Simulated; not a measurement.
# Polarity and tunnelling in HfN/GaN/Sc, part 5 of 6

Wanted: the change of resistance of HfN/GaN/Sc with the barrier's polarity. The lower electrode is HfN rock salt(111), the upper one Sc hcp(0001); the barrier is GaN zinc blende(111) (whole bilayers). In the first transport cell, after relaxation, the nearest pair of electrode and barrier is Hf–N at 2.11 Å, along the normal, at the lower face and Sc–Ga at 3.10 Å, at a slant, at the upper one. All share a net of side 3.203 Å, which strains the lower electrode by +0.0 %, the upper one by -3.5 % and the barrier by -0.4 %, against typed lattice constants near PBE's. The first steps treat the bulk electrodes alone.

PBE DFT, plane waves, PAW files (the session's first sound run).

So far, transmission at the Fermi level (a spin, zone mean): step 5 (T(E) of the junction, polarity N face on the lower electrode, gap between the …) 0.00131; step 6 (conductance, polarity N face on the lower electrode, gap between the electrodes …) 0.00149.

**8. T(E) of the junction, polarity Ga face on the lower electrode, gap between the electrodes 12.99 Å**

This step: PBE DFT, plane waves, PAW files; ballistic transmission by layer matching between semi-infinite leads.

System of this step: HfN/GaN/Sc. The cell holds 30 atoms: 6 Hf, 9 N, 4 Ga and 11 Sc. Its edges and angles: a = 3.203 Å, b = 3.203 Å, c = 66.500 Å, α = 90.0°, β = 90.0°, γ = 120.0°. Regions: left electrode, 11 atoms (6 Hf and 5 N); barrier, 8 atoms (4 Ga and 4 N); right electrode, 11 atoms (11 Sc). Vacuum lies along c.

A wide window again for the changed junction, to set beside the first polarity.

File input.yaml:

```yaml
crystal:
  lattice:
    - [3.203, 0.0, 0.0]
    - [-1.6015, 2.7738793683, 0.0]
    - [0.0, 0.0, 66.4996724066]
  atoms:
    - { symbol: Hf, position: [0.66666667, 0.33333333, 0.1052636764] }
    - { symbol: "N", position: [0.0, 0.0, 0.1250766764] }
    - { symbol: Hf, position: [0.33333333, 0.66666667, 0.1448896763] }
    - { symbol: "N", position: [0.66666667, 0.33333333, 0.1647026763] }
    - { symbol: Hf, position: [0.0, 0.0, 0.1845156762] }
    - { symbol: "N", position: [0.33333333, 0.66666667, 0.2043286762] }
    - { symbol: Hf, position: [0.66666667, 0.33333333, 0.2241416761] }
    - { symbol: "N", position: [0.0, 0.0, 0.2439546761] }
    - { symbol: Hf, position: [0.33333333, 0.66666667, 0.263767676] }
    - { symbol: "N", position: [0.66666667, 0.33333333, 0.2835806759] }
    - { symbol: Hf, position: [0.0, 0.0, 0.301245526] }
    - { symbol: Ga, position: [0.33333333, 0.66666667, 0.3360997692] }
    - { symbol: "N", position: [0.0, 0.0, 0.3469954438] }
    - { symbol: Ga, position: [0.0, 0.0, 0.3764703139] }
    - { symbol: "N", position: [0.66666667, 0.33333333, 0.3864655147] }
    - { symbol: Ga, position: [0.66666667, 0.33333333, 0.4160538548] }
    - { symbol: "N", position: [0.33333333, 0.66666667, 0.4260179249] }
    - { symbol: Ga, position: [0.33333333, 0.66666667, 0.4556285828] }
    - { symbol: "N", position: [0.0, 0.0, 0.4655634403] }
    - { symbol: Sc, position: [0.0, 0.0, 0.4966200485] }
    - { symbol: Sc, position: [0.33333333, 0.66666667, 0.5360526125] }
    - { symbol: Sc, position: [0.0, 0.0, 0.5759063582] }
    - { symbol: Sc, position: [0.33333333, 0.66666667, 0.6157601039] }
    - { symbol: Sc, position: [0.0, 0.0, 0.6556138495] }
    - { symbol: Sc, position: [0.33333333, 0.66666667, 0.6954675952] }
    - { symbol: Sc, position: [0.0, 0.0, 0.7353213409] }
    - { symbol: Sc, position: [0.33333333, 0.66666667, 0.7751750865] }
    - { symbol: Sc, position: [0.0, 0.0, 0.8150288322] }
    - { symbol: Sc, position: [0.33333333, 0.66666667, 0.8548825779] }
    - { symbol: Sc, position: [0.0, 0.0, 0.8947363236] }
kpoints:
  mp_grid: { grid: [12, 12, 1] }
scf:
  occupations: { method: fermi_dirac, width: 0.1 }
  max_iter: 150
hamiltonian:
  xc: pbe
output:
  transmission:
    kmesh: [12, 12]
    e_range: [-2.5, 2.5]
    de: 0.1
    leads: [[4, 6], [24, 26]]
  dos: { projected: true, e_range: [-6, 5], de: 0.05 }
  write_potential: true
  write_density: true
  volumetric_format: npy
```

Started as:

```bash
$ dft run input.yaml --threads 4 --pin off --max-ram 10240MiB --backend cpu --events-out ev --progress --plain --runs-dir out
```

Numbers of over 12 decimals in the logs are rounded to 6 here.

The log of the run:

```text
[...]
Crystal: 30 atoms, lattice volume = 590.832 Å³
Basis set: ecut = 420 eV, 11707 PW (Γ)
Bands: 225, of which v1, the nominal top of the filled ones, is band 187 counted from 1 (186 counted from 0)
Symmetry: 6 space group operations
[...]
k-points: 19 of 144 (time reversal used)
[...]
SCF iter   1: F=—  HF=-136431.079748 eV  |F-HF|=—  |Δ(HF+E_count)|=         —  Δρ=2.43e-2  dr2=1.62e3  ethr=1.77e-3  ⟨swp⟩=7.6  Hψ=16958  notcnv=0  defer=1
[...]
SCF iter  13: F=-136428.726682 eV  HF=-136428.726682 eV  |F-HF|=1.70e-8  |Δ(HF+E_count)|=   1.44e-8  Δρ=7.60e-7  dr2=1.99e-8  ethr=2.67e-11  ⟨swp⟩=11.8  Hψ=12584  notcnv=0
SCF 1 converged in 13 iterations: F = -136428.726682 eV  dr2 = 1.99e-8
[...]
transmission: 107 of 1064 steps passed
transmission: 213 of 1064 steps passed
[...]
transmission: 1064 of 1064 steps passed
[...]
SCF converged after 13 iterations
Free energy (F): -136428.726682 eV
[...]
Internal energy: -136427.855397 eV  (E = F + TS)
E sigma→0 (E₀):  -136428.291039 eV
Entropy (-TS):   -0.871285 eV (-29.043 meV/atom)
Fermi energy:    10.780931 eV
[...]
--- Band table (eV; the first three rows and the last of 19) ---
  k-point 0: bands = [... 183 lower, 10.8633, 11.0396, 11.0594, 11.1169, 11.1169, 11.1281, 11.1862, 11.2533, ... 34 higher]
  k-point 1: bands = [... 183 lower, 10.8615, 10.9357, 10.9768, 10.9927, 11.0740, 11.2224, 11.2811, 11.3944, ... 34 higher]
  k-point 2: bands = [... 183 lower, 10.7348, 10.8175, 10.9484, 11.1235, 11.1680, 11.3194, 11.3351, 11.3406, ... 34 higher]
  k-point 18: bands = [... 183 lower, 10.4139, 10.4466, 10.4874, 10.5530, 10.5778, 10.8173, 10.8436, 10.9818, ... 34 higher]
--- Transmission ---
  basis      : 85 plane waves across, 56 finite elements along
  points     : 19, standing for a mesh of 12 x 12
[...]
channels       : 1.375000e0 a spin
[...]
slowest decay  : 0.3039 /Å at (0.3333, 0.3333)
[...]
channels       : 1.416667e0 a spin
[...]
slowest decay  : 0.1041 /Å at (0.3333, 0.3333)
  junction   : crystal 0 to crystal 1, 14.76 to 42.97 Å
    transmission   : 7.610533e-4 a spin
[...]
```

The job ended after 4.8 min (4 threads of Arm Neoverse V2, shared host; peak memory 4.5 GiB; 18 min of CPU time).

Numbers from this step:

```
free energy                                         : -136428.7267 eV
Fermi energy                                        : 10.78 eV
transmission at the Fermi level (a spin, zone mean) : 7.61e-4
channels of the lower lead                          : 1.375
channels of the upper lead                          : 1.417
potential step in the lower lead                    : 90 meV
potential step in the upper lead                    : 17.3 meV
```

One spin. The transmission, zone mean by energy, zero at the Fermi level:

| energy (eV) | transmission, zone mean |
| --- | --- |
| -2.50 | 9.8e-4 |
| -2.30 | 0.0602 |
| -2.00 | 0.00652 |
| -1.80 | 0.0109 |
| -1.70 | 0.0162 |
| -1.50 | 0.00441 |
| -1.30 | 0.00137 |
| -1.10 | 1.9e-4 |
| -0.80 | 2.3e-5 |
| -0.60 | 5.4e-5 |
| -0.40 | 5.1e-5 |
| -0.10 | 4.6e-4 |
| 0.00 | 7.6e-4 |
| 0.10 | 8.7e-4 |
| 0.40 | 0.00132 |
| 0.60 | 0.00131 |
| 0.80 | 0.00355 |
| 1.10 | 0.00617 |
| 1.20 | 0.0253 |
| 1.30 | 0.0230 |
| 1.50 | 0.0202 |
| 1.80 | 0.00574 |
| 2.00 | 0.00686 |
| 2.20 | 0.00875 |
| 2.30 | 0.00496 |
| 2.50 | 0.00248 |

One spin. Open channels, zone mean against energy, zero at the Fermi level:

| energy (eV) | lower lead | upper lead |
| --- | --- | --- |
| -2.50 | 0.271 | 0.507 |
| -2.40 | 0.312 | 0.590 |
| -2.20 | 0.396 | 0.590 |
| -2.10 | 0.396 | 0.590 |
| -2.00 | 0.396 | 0.632 |
| -1.80 | 0.521 | 0.625 |
| -1.70 | 0.521 | 0.75 |
| -1.60 | 0.729 | 0.833 |
| -1.40 | 0.729 | 0.812 |
| -1.30 | 0.729 | 0.771 |
| -1.10 | 0.812 | 0.75 |
| -1.00 | 0.812 | 0.833 |
| -0.90 | 0.812 | 0.667 |
| -0.70 | 1.02 | 0.688 |
| -0.60 | 1.10 | 0.646 |
| -0.50 | 1.10 | 0.604 |
| -0.30 | 1.21 | 0.882 |
| -0.20 | 1.29 | 1.09 |
| -0.10 | 1.33 | 1.25 |
| 0.00 | 1.38 | 1.42 |
| 0.10 | 1.38 | 1.21 |
| 0.20 | 1.38 | 0.792 |
| 0.30 | 1.42 | 0.590 |
| 0.50 | 1.54 | 0.368 |
| 0.60 | 1.58 | 0.493 |
| 0.70 | 1.58 | 0.660 |
| 0.90 | 1.71 | 0.826 |
| 1.00 | 1.71 | 1.09 |
| 1.10 | 1.62 | 1.38 |
| 1.30 | 1.71 | 1.24 |
| 1.40 | 1.71 | 1.11 |
| 1.60 | 1.96 | 0.438 |
| 1.70 | 1.59 | 0.806 |
| 1.80 | 1.67 | 0.826 |
| 2.00 | 1.81 | 1.05 |
| 2.10 | 2.02 | 0.993 |
| 2.20 | 1.94 | 1.08 |
| 2.40 | 2.31 | 0.993 |
| 2.50 | 2.40 | 0.951 |

Transmission over k1 and k2. At 0.0000 eV from the Fermi level.

Ten even steps from '_' (0.00 × 1e-3) to '@' (6.36 × 1e-3):
```
________________________
________________________
________----____________
______--@@++@@--________
______--++____++--______
________@@______@@______
________--++____++--____
__________--@@++@@--____
______________----______
________________________
________________________
________________________
```
Columns: k1 (b1) from -0.5 to 0.417; rows upwards: k2 (b2) from -0.5 to 0.417.

Open channels of the lower lead over k1 and k2. At 0.0000 eV from the Fermi level.

Values, 12 rows by 12 columns:
```
1.00 1.00 1.00 2.00 2.00 1.00 1.00 1.00 1.00 1.00 1.00 1.00
1.00 1.00 1.00 1.00 2.00 1.00 1.00 1.00 1.00 1.00 0.00 1.00
2.00 2.00 1.00 1.00 2.00 2.00 1.00 1.00 2.00 2.00 1.00 1.00
1.00 2.00 2.00 2.00 1.00 2.00 1.00 2.00 2.00 2.00 1.00 1.00
1.00 1.00 1.00 2.00 2.00 3.00 3.00 2.00 2.00 1.00 1.00 1.00
1.00 1.00 1.00 1.00 1.00 3.00 3.00 3.00 1.00 1.00 1.00 1.00
1.00 1.00 1.00 1.00 2.00 2.00 3.00 3.00 2.00 2.00 1.00 1.00
1.00 1.00 1.00 2.00 2.00 2.00 1.00 2.00 1.00 2.00 2.00 2.00
2.00 1.00 1.00 2.00 2.00 1.00 1.00 2.00 2.00 1.00 1.00 2.00
1.00 1.00 0.00 1.00 1.00 1.00 1.00 1.00 2.00 1.00 1.00 1.00
1.00 1.00 1.00 1.00 1.00 1.00 1.00 1.00 2.00 2.00 1.00 1.00
1.00 1.00 1.00 2.00 1.00 1.00 1.00 1.00 1.00 2.00 1.00 1.00
```
Columns: k1 (b1) from -0.5 to 0.417; rows upwards: k2 (b2) from -0.5 to 0.417.

Open channels of the upper lead over k1 and k2. At 0.0000 eV from the Fermi level.

Ten even steps from '_' (0.00) to '@' (2.00):
```
@@@@++@@@@++@@@@@@@@@@@@
@@++++++++++++++@@@@__@@
@@@@++++++++++++@@@@@@@@
@@@@++++++++++++++@@@@@@
@@++++++++____++++++++@@
@@@@++++++______++++++@@
@@@@++++++++____++++++++
@@@@@@@@++++++++++++++@@
@@@@@@@@@@++++++++++++@@
@@@@__@@@@++++++++++++++
@@@@@@@@@@@@@@++@@@@++@@
@@@@@@@@@@@@@@@@@@@@@@@@
```
Columns: k1 (b1) from -0.5 to 0.417; rows upwards: k2 (b2) from -0.5 to 0.417.

Projected DOS an atom over height of the atomic layer and energy from the Fermi level. Layers: Hf N Hf N Hf N Hf N Hf N Hf Ga N Ga N Ga N Ga N Sc Sc Sc Sc Sc Sc Sc Sc Sc Sc Sc; projections on atoms miss part of the total, and the computed bands can run out at the top of the range; a column is the mean of 2 neighbouring layers, the last of those left over.

Ten even steps from '_' (0.00 states/eV) to '@' (2.41 states/eV), each cell a mean:
```
::..........______::%%######@@
--..........______++##******++
............______==@@@@@@@@%%
..........::______--##******##
............________--------##
--__........______::####****##
--__....__________::******####
::__....__..______..==========
::____..__..______::==========
..________..______..----------
....______::....__..--------::
__________--::....::..........
____________..::::::..........
____________::::--==..........
____________::::::--..........
____________::--::::__________
__....______::::::::__________
::::::::....::::::..__________
::::::::........::..__________
++======--....::::..__________
==##******........____________
--++++++**..__________________
```
Columns: height of the atomic layer (Å) from 7.66 to 58.2 (not evenly spaced); rows upwards: energy from the Fermi level (eV) from -6 to 2.2.

At the Fermi level the transmission is 7.6e-4, as a zone mean for one spin on this coarse mesh. At the Fermi level the layers of this cell's barrier hold from 0.0035 to 0.077 states an eV and atom. In the worse lead the potential repeats within 90 meV, which the program flags as too much for a lead, so G carries that doubt.

**9. Conductance, polarity Ga face on the lower electrode, gap between the electrodes 12.99 Å**

The conductance of the changed junction, on the mesh and energies of the first conductance run.

Edit input.yaml of step 8 so:

```diff
@@ -45,9 +45,5 @@
   transmission:
-    kmesh: [12, 12]
-    e_range: [-2.5, 2.5]
-    de: 0.1
+    kmesh: [30, 30]
+    e_range: [-0.26, 0.27]
+    de: 0.0375
     leads: [[4, 6], [24, 26]]
-  dos: { projected: true, e_range: [-6, 5], de: 0.05 }
-  write_potential: true
-  write_density: true
-  volumetric_format: npy
```

The log of the run:

```text
[...]
Crystal: 30 atoms, lattice volume = 590.832 Å³
Basis set: ecut = 420 eV, 11707 PW (Γ)
Bands: 225, of which v1, the nominal top of the filled ones, is band 187 counted from 1 (186 counted from 0)
Symmetry: 6 space group operations
[...]
k-points: 19 of 144 (time reversal used)
[...]
SCF iter   1: F=—  HF=-136431.079748 eV  |F-HF|=—  |Δ(HF+E_count)|=         —  Δρ=2.43e-2  dr2=1.62e3  ethr=1.77e-3  ⟨swp⟩=7.6  Hψ=16958  notcnv=0  defer=1
[...]
SCF iter  13: F=-136428.726682 eV  HF=-136428.726682 eV  |F-HF|=1.70e-8  |Δ(HF+E_count)|=   1.44e-8  Δρ=7.60e-7  dr2=1.99e-8  ethr=2.67e-11  ⟨swp⟩=11.8  Hψ=12584  notcnv=0
SCF 1 converged in 13 iterations: F = -136428.726682 eV  dr2 = 1.99e-8
[...]
transmission: 452 of 4459 steps passed
transmission: 893 of 4459 steps passed
[...]
transmission: 4459 of 4459 steps passed
SCF converged after 13 iterations
Free energy (F): -136428.726682 eV
[...]
Internal energy: -136427.855397 eV  (E = F + TS)
E sigma→0 (E₀):  -136428.291039 eV
Entropy (-TS):   -0.871285 eV (-29.043 meV/atom)
Fermi energy:    10.780931 eV
[...]
--- Band table (eV; the first three rows and the last of 19) ---
  k-point 0: bands = [... 183 lower, 10.8633, 11.0396, 11.0594, 11.1169, 11.1169, 11.1281, 11.1862, 11.2533, ... 34 higher]
  k-point 1: bands = [... 183 lower, 10.8615, 10.9357, 10.9768, 10.9927, 11.0740, 11.2224, 11.2811, 11.3944, ... 34 higher]
  k-point 2: bands = [... 183 lower, 10.7348, 10.8175, 10.9484, 11.1235, 11.1680, 11.3194, 11.3351, 11.3406, ... 34 higher]
  k-point 18: bands = [... 183 lower, 10.4139, 10.4466, 10.4874, 10.5530, 10.5778, 10.8173, 10.8436, 10.9818, ... 34 higher]
--- Transmission ---
  basis      : 85 plane waves across, 49 finite elements along
  points     : 91, standing for a mesh of 30 x 30
[...]
filled         : 1.8 meV under the level at which it is neutral
    channels       : 1.360000e0 a spin
[...]
slowest decay  : 0.0265 /Å at (0.3000, 0.3000)
[...]
filled         : 0.6 meV under the level at which it is neutral
    channels       : 1.406667e0 a spin
[...]
slowest decay  : 0.0087 /Å at (0.3333, 0.3000)
  junction   : crystal 0 to crystal 1, 14.76 to 42.97 Å
    transmission   : 7.284353e-4 a spin
[...]
resistance     : 1.5388e0 Ω µm² beyond half of each lead's own
```

Run time: 6.4 min. Hardware: 4 threads; peak memory 3.8 GiB; 23 min of CPU time.

This step gave:

```
transmission at the Fermi level (a spin, zone mean) : 7.28e-4
channels of the lower lead                          : 1.36
channels of the upper lead                          : 1.407
ballistic conductance of the lower lead             : 1.19e15 S/m²
junction conductance                                : 6.50e11 S/m²
error estimates by source, in the log's order       : 0.3, 4, 18.4, 89.6, 0.6 %
resistance-area product beyond the leads            : 1.539 Ω um²
```

One spin. The transmission, zone mean by energy, zero at the Fermi level:

| energy (eV) | transmission, zone mean |
| --- | --- |
| -0.260 | 1.7e-4 |
| -0.223 | 2.5e-4 |
| -0.185 | 2.9e-4 |
| -0.147 | 3.4e-4 |
| -0.110 | 4.5e-4 |
| -0.072 | 5.2e-4 |
| -0.035 | 7.3e-4 |
| 0.003 | 7.3e-4 |
| 0.040 | 6.9e-4 |
| 0.077 | 0.00111 |
| 0.115 | 0.00130 |
| 0.152 | 0.00161 |
| 0.190 | 0.00151 |
| 0.228 | 0.00136 |
| 0.265 | 0.00124 |

One spin. Open channels, zone mean against energy, zero at the Fermi level:

| energy (eV) | lower lead | upper lead |
| --- | --- | --- |
| -0.260 | 1.23 | 0.994 |
| -0.223 | 1.25 | 1.08 |
| -0.185 | 1.28 | 1.17 |
| -0.147 | 1.3 | 1.22 |
| -0.110 | 1.3 | 1.29 |
| -0.072 | 1.31 | 1.33 |
| -0.035 | 1.37 | 1.41 |
| 0.003 | 1.36 | 1.41 |
| 0.040 | 1.37 | 1.35 |
| 0.077 | 1.41 | 1.33 |
| 0.115 | 1.42 | 1.29 |
| 0.152 | 1.43 | 1.2 |
| 0.190 | 1.44 | 0.867 |
| 0.228 | 1.47 | 0.667 |
| 0.265 | 1.47 | 0.581 |

Transmission over k1 and k2. At 0.0025 eV from the Fermi level.

Values in units of 1e-3, 12 rows by 16 columns, each cell a mean:
```
0.0 0.1 0.1 0.3 0.4 0.4 0.2 0.1 0.1 0.1 0.2 0.3 0.4 0.3 0.2 0.1
0.1 0.1 0.0 0.1 0.3 0.3 0.3 0.0 0.1 0.1 0.1 0.3 0.2 0.0 0.2 0.2
0.4 0.4 0.2 0.1 0.6 1.5 1.2 1.2 0.2 0.1 0.4 0.4 0.5 0.2 0.2 0.5
0.3 0.4 0.3 0.8 2.6 5.8 3.5 4.7 4.1 2.0 0.4 0.3 0.4 0.2 0.3 0.3
0.1 0.2 0.2 0.8 2.3 3.6 0.8 0.0 1.6 3.1 2.0 0.9 0.3 0.2 0.1 0.1
0.0 0.1 0.0 0.2 2.2 4.6 0.8 0.0 0.0 0.4 4.5 2.7 0.2 0.0 0.1 0.0
0.1 0.1 0.1 0.1 0.6 3.9 2.7 0.4 0.0 0.0 1.4 4.6 1.5 0.2 0.1 0.1
0.1 0.2 0.1 0.3 0.4 0.6 1.8 4.4 3.0 1.8 3.5 4.8 1.5 0.4 0.3 0.3
0.4 0.3 0.3 0.4 0.4 0.4 0.5 1.0 2.8 3.1 3.4 2.5 1.1 0.3 0.3 0.4
0.3 0.3 0.1 0.2 0.4 0.3 0.2 0.0 0.1 0.7 0.6 0.7 0.1 0.0 0.2 0.3
0.1 0.3 0.2 0.2 0.3 0.3 0.1 0.1 0.1 0.1 0.3 0.3 0.3 0.1 0.1 0.1
0.0 0.1 0.2 0.4 0.4 0.2 0.1 0.0 0.0 0.1 0.2 0.3 0.4 0.2 0.1 0.0
```
Columns: k1 (b1) from -0.5 to 0.467; rows upwards: k2 (b2) from -0.5 to 0.467.

G = 6.5e11 S/m² (1/G = 1.54 Ω µm²), 0.50 times the step before of this kind. The largest error estimate is 90 %, from the leads' potential steps. In the worse lead the potential repeats within 90 meV, which the program flags as too much for a lead, so G carries that doubt.

**10. Electroresistance**

This step: Tunnel electroresistance (G_up - G_down) / G_down from the conductances of both polarities, PBE DFT, plane waves, PAW files.

No new run: the two polarities are divided.

This step gave:

- conductance, first polarity (S/m²): 1.31e12
- conductance, second polarity (S/m²): 6.50e11
- electroresistance: 100 %

The two conductances carry error estimates of up to 64 % and 90 %, which the ratio inherits.

(Part 5 of 6 ends here.)

[Logs are printed without paths, hosts, clocks, repeated set-up lines and the standing remarks that a program may print on its own settings, such as how far it seeks lower states.]

[Hosts, paths, dates, database ids (printed as entryN), source tags and the programs' standing remarks are cut or masked in the printed files.]
